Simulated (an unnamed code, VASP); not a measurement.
One calculation of SrTe, two programs

```
CELL_PARAMETERS angstrom
0.00000 3.61830 3.61830
3.61830 0.00000 3.61830
3.61830 3.61830 0.00000
ATOMIC_POSITIONS crystal
Sr 0.00000 0.00000 0.00000
Te 0.25000 0.25000 0.25000
```

Change from the starting cell: hydrostatic strain -2.9%.

Alike in both runs: task single point; functional HSE06; k mesh 4 × 4 × 4; no spin polarisation.

```csv
,VASP,unnamed code
version,VASP 6.6.1,unnamed code
potentials or method,"VASP PAW PBE potentials, release 64 (Sr_sv, Te)","plane waves, PAW"
plane-wave cutoff (eV),520,420
occupations,"gaussian, width 0.01 eV",fixed
valence electrons in the cell,16,26
```

|  | VASP | unnamed code | unnamed code less VASP |
| --- | --- | --- | --- |
| gap on the k mesh at the Fermi level (eV) | 3.73 | 3.77 | +0.034 |
| pressure (GPa) | 2.3 | 2.3 | +0.01 |

The two sets of potentials don't hold the same shells in valence. The unnamed code warned: «stress_exchange_threshold_loose».

Caveats: the PAW data sets were made with another functional, which shifts forces and pressure a little (VASP); spin-orbit coupling is left out, which moves the levels of the heavy elements. A k mesh can miss the band edges.
